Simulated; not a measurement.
Structure search for TaAl₅N₆

Theory: DFT PBE, scalar-relativistic, plane waves, PAW. Settings: cutoff 420 eV, Γ-centred meshes spaced at most about 0.3 Å⁻¹, and about 0.25 Å⁻¹ or finer for metals (2π included), Gaussian smearing. No spin polarisation.

Formation energies are uncorrected and refer to the elements' standard structures at the same level (N₂ as a molecule).

Temperature and zero-point effects are left out. Larger cells and other orderings weren't all tried, so the list isn't exhaustive. Spin–orbit coupling, which can matter for Ta, is left out.

Invented guesses were relaxed alike, and ends that match in structure were merged. ΔE counts from the first row. Coordination counts N atoms around Al and Ta (those within 1.25 times the shortest such distance or 1.15 times the sum of covalent radii, 1.27 where that leaves under three; the shortest distance is added where it exceeds 1.18 times the sum of covalent radii; a slash parts the counts of unlike sites). The ends were matched against large subsets of the Crystallography Open Database and the Materials Project, so a missing match doesn't prove that a structure is unreported.

```json
{"#": "1", "reached from": "Ta and Al ordered on rock salt sites", "type and space group": "P4/mmm (No. 123)", "atoms": "12", "Å³/atom": "9.0", "coordination": "Ta 6, Al 6", "ΔE (meV/atom)": "0", "gap on mesh (eV)": "0.00", "in databases": "no match"}
{"#": "2", "reached from": "Ta and Al ordered on nickel arsenide sites", "type and space group": "P-3m1 (No. 164)", "atoms": "12", "Å³/atom": "9.0", "coordination": "Ta 6, Al 6", "ΔE (meV/atom)": "26", "gap on mesh (eV)": "0.00", "in databases": "no match"}
{"#": "3", "reached from": "Ta and Al ordered on tungsten carbide sites", "type and space group": "P-6m2 (No. 187)", "atoms": "12", "Å³/atom": "9.4", "coordination": "Ta 6, Al 6", "ΔE (meV/atom)": "374", "gap on mesh (eV)": "0.00", "in databases": "no match"}
{"#": "4", "reached from": "Ta/Al ordered on a cell of TaN", "type and space group": "P-6m2 (No. 187)", "atoms": "12", "Å³/atom": "10.8", "coordination": "Ta 6, Al 6/6 from 2.6 Å", "ΔE (meV/atom)": "702", "gap on mesh (eV)": "0.00", "in databases": "no match"}
```

The lowest: Space group P4/mmm (No. 123), tetragonal, a = 2.940 Å, c = 12.531 Å. Ta is surrounded by 4 N at 2.08 Å, 2 N at 2.26 Å, 4 Ta at 2.94 Å and 8 Al at 3.06 Å; Al on a site of symmetry 4mm is surrounded by 5 N at 2.02–2.08 Å, 1 N at 2.24 Å, 8 Al at 2.90–2.94 Å and 4 Ta at 3.06 Å; Al on a second site of symmetry 4mm is surrounded by 6 N at 2.00–2.08 Å; Al on a site of symmetry 4/mmm has 6 N at 2.01–2.08 Å; N on a site of symmetry 4/mmm is surrounded by 4 Ta at 2.08 Å and 2 Al at 2.24 Å; 3 more sites not described. Its energy over the elements is −1.02 eV/atom. It lies below the elements, which doesn't yet make it stable against other compounds or structures. An observed structure of this formula, if there is one, may be missing.

```
Ta Al N
1.0
     2.94040    0.00000    0.00000
     0.00000    2.94040    0.00000
     0.00000    0.00000   12.53096
Ta Al N
1 5 6
Direct
  0.50000 0.50000 0.00000
  0.00000 0.00000 0.82116
  0.00000 0.00000 0.17884
  0.50000 0.50000 0.34030
  0.00000 0.00000 0.50000
  0.50000 0.50000 0.65970
  0.00000 0.00000 0.00000
  0.50000 0.50000 0.18069
  0.00000 0.00000 0.33994
  0.50000 0.50000 0.50000
  0.00000 0.00000 0.66006
  0.50000 0.50000 0.81931
```

The second: Space group P-3m1 (No. 164), trigonal, a = 2.871 Å, c = 15.164 Å. Ta is surrounded by 6 N at 2.25 Å, 2 Al at 2.69 Å and 6 Ta at 2.87 Å; around Al on a site of symmetry 3m lie 6 N at 2.06 Å; Al on a site of symmetry -3m is surrounded by 6 N at 2.06 Å; N on its first site is surrounded by 6 Al at 2.06 Å; 3 more sites not described. Counting N atoms around Al and Ta, the first and the second both have Ta 6, Al 6. Cells relaxed within their symmetry can be saddle points. Some candidate types were left out of the draw beforehand, so a known form may be missing.
